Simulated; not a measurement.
Computed with DFT PBE, scalar-relativistic, plane waves, PAW. All cells share a 420 eV cutoff and Γ-centred k meshes spaced about 0.3 Å⁻¹ or finer (0.25 for metals, 2π included). No spin polarisation in the final relaxations.

Temperature and zero-point effects are left out. All come from trial cells, and lower structures may exist.

Problem. Order these relaxed structures of MgIr4C3 by energy, lowest first, with the energy over the lowest of them.
1.

```
CELL_PARAMETERS angstrom
3.82363 0.00000 0.00000
0.00000 3.82363 0.00000
0.00000 0.00000 6.44372
ATOMIC_POSITIONS crystal
Mg 0.00000 0.00000 0.50000
Ir 0.50000 0.00000 0.21521
Ir 0.00000 0.50000 0.21521
Ir 0.50000 0.00000 0.78479
Ir 0.00000 0.50000 0.78479
C 0.00000 0.00000 0.00000
C 0.50000 0.50000 0.37624
C 0.50000 0.50000 0.62376
```

2.

```
CELL_PARAMETERS angstrom
5.51390 0.00000 0.00000
0.00000 5.51390 0.00000
0.00000 0.00000 4.22204
ATOMIC_POSITIONS crystal
Mg 0.50000 0.50000 0.75831
Ir 0.24428 0.24428 0.28639
Ir 0.75572 0.75572 0.28639
Ir 0.75572 0.24428 0.28639
Ir 0.24428 0.75572 0.28639
C 0.00000 0.00000 0.44133
C 0.50000 0.00000 0.17684
C 0.00000 0.50000 0.17684
```

3.

```
CELL_PARAMETERS angstrom
3.02680 0.00000 0.00000
-1.51340 2.62128 0.00000
0.00000 0.00000 12.53176
ATOMIC_POSITIONS crystal
Mg 0.66667 0.33333 0.00000
Ir 0.00000 0.00000 0.18447
Ir 0.00000 0.00000 0.60174
Ir 0.00000 0.00000 0.39826
Ir 0.00000 0.00000 0.81553
C 0.66667 0.33333 0.50000
C 0.33333 0.66667 0.26361
C 0.33333 0.66667 0.73639
```

4.

```
CELL_PARAMETERS angstrom
-3.27579 3.27579 2.99868
3.27579 -3.27579 2.99868
3.27579 3.27579 -2.99868
ATOMIC_POSITIONS crystal
Mg 0.50000 0.50000 0.00000
Ir 0.00000 0.69693 0.69693
Ir 0.00000 0.30307 0.30307
Ir 0.69693 0.00000 0.69693
Ir 0.30307 0.00000 0.30307
C 0.75000 0.25000 0.50000
C 0.25000 0.75000 0.50000
C 0.00000 0.00000 0.00000
```

Solution. 2 (0 meV/atom), 3 (41 meV/atom), 4 (70 meV/atom), 1 (110 meV/atom). Forms: 2 P4mm; 3 P-6m2; 4 I4/mmm; 1 P4/mmm. Counting C atoms around Ir and Mg (those within 1.25 times the shortest such distance or 1.15 times the sum of covalent radii, 1.27 where that leaves under three; a plus sign parts nearer from farther groups; the shortest distance is added where it exceeds 1.18 times the sum of covalent radii; a slash parts the counts of unlike sites): cell 2 has Mg 4+4 from 3.3 Å, Ir 3; cell 3 has Mg 6 from 3.7 Å, Ir 3/3+3; cell 4 has Mg 2+8 from 3.0 Å, Ir 3; cell 1 has Mg 8+2 from 2.8 Å, Ir 4. Cell 1 holds C–C pairs (shortest 1.59 Å) (bonds between like non-metal atoms; other contacts aren't counted). Even the lowest lies +0.56 eV/atom against the elements.

These runs have no spin–orbit coupling, which can matter for Ir. With atoms moved at random, P4mm came back. Without a clear test, and held by symmetry: P-6m2, I4/mmm and P4/mmm. Some candidate types were left out of the draw beforehand, so a known form may be missing.

Cost: 8 of the runs behind this (PBE cell relaxation; inputs of 8 atoms) needed 31 s to 2.7 min of wall time each (median 66 s), on one thread of Intel Xeon Platinum 8488C (Sapphire Rapids). Launch command: `dft run input.yaml --threads 1 --pin off --max-ram 2560MiB --backend cpu --events-out ev --progress --plain --runs-dir out`. The hosts were shared, so the times are rough. The program was a development build.
